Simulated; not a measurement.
**Polymorphs and borrowed structures of AlAsS3**

AlAsS3 was placed in 5 structures, borrowed from other compounds or built from prototypes, and relaxed with PBEsol and then r2SCAN+rVV10, symmetry kept. Energies are static, from a final single point; gaps are the least over its mesh and special points. All cells are spin-unpolarised, without nuclear motion, and some may be hypothetical.

| start | ends in | volume (Å³/atom) | energy, r2SCAN+rVV10 (meV/atom) | gap, r2SCAN+rVV10 (eV) | shaken (PBEsol) |
| --- | --- | --- | --- | --- | --- |
| SrTiO3 type (No. 140) | I4/mcm | 19.77 | 737 | metal | not tested |
| KZnF3 type (No. 221) | Pm-3m | 20.59 | 1073 | metal | falls 890 meV |
| CsInF3 type (No. 225) | Pm-3m | 20.71 | 1061 | metal | not tested |
| NaNbO3 type (No. 148) | R-3 | 20.51 | 0 | 1.78 | not tested |
| NaNbO3 type (No. 161) | R3c | 20.12 | 24 | 1.88 | not tested |

Energies count from the lowest cell; the last column tells what a randomly displaced small cell does when relaxed without symmetry, which tests only the distortions that fit it.

Of the symmetric cells the lowest is the one started from NaNbO3 type (No. 148), which ends in R-3 (No. 148), 24 meV an atom below the next (NaNbO3 type (No. 161)). PBEsol's relaxations put the cell from NaNbO3 type (No. 161) lowest instead. Other structures, not tried here, could lie lower.

The cells shaken are PBEsol's, whose volumes can differ from those tabled by ten per cent. The falls are PBEsol's, in meV an atom on the shaken cell's own mesh; a cell that falls isn't a minimum, and its place in the table may change once it distorts.

The cells in order of energy (the first three):
- NaNbO3 type (No. 148): R-3, 20.51 Å³ an atom. Al is surrounded by 6 S at 2.40 Å; As is surrounded by 3 S at 2.30 Å; S is surrounded by 1 As at 2.30 Å and 2 Al at 2.40 Å.
- NaNbO3 type (No. 161): R3c, 20.12 Å³ an atom. Around Al lie 6 S at 2.36–2.52 Å; around As lie 3 S at 2.34 Å; around S lie 1 As at 2.34 Å and 2 Al at 2.36–2.52 Å.
- SrTiO3 type (No. 140): I4/mcm, 19.77 Å³ an atom. Al has 4 S at 2.67 Å; As has 6 S at 2.24–2.51 Å; S has 2 As at 2.51 Å and 2 Al at 2.67 Å; S has 2 As at 2.24 Å.

The lowest symmetric cell:
```
CELL_PARAMETERS angstrom
3.01749 1.74215 6.50383
-3.01749 1.74215 6.50383
0.00000 -3.48430 6.50383
ATOMIC_POSITIONS crystal
Al 0.66648 0.66648 0.66648
Al 0.33352 0.33352 0.33352
As 0.88520 0.88520 0.88520
As 0.11480 0.11480 0.11480
S 0.07166 0.71636 0.42791
S 0.71636 0.42791 0.07166
S 0.42791 0.07166 0.71636
S 0.92834 0.28364 0.57209
S 0.28364 0.57209 0.92834
S 0.57209 0.92834 0.28364
```

The runs are scalar-relativistic, without spin-orbit coupling.

Wall times with 5 to 10 atoms in the input: r2SCAN+rVV10 single point (5 runs), 6 to 24 s each; PBEsol relaxation (6 runs), 5 s to 8.4 min each; r2SCAN+rVV10 relaxation (5 runs), 18 to 87 s each. They ran on 2 to 4 threads of various Arm Neoverse and Intel Xeon processors. Launch command of the longest: `dft run input.yaml --threads 2 --pin off --max-ram 2211MiB --backend cpu --events-out ev --progress --plain --runs-dir out`. This isn't a like-for-like benchmark. The hosts were shared, and the program was a development build.
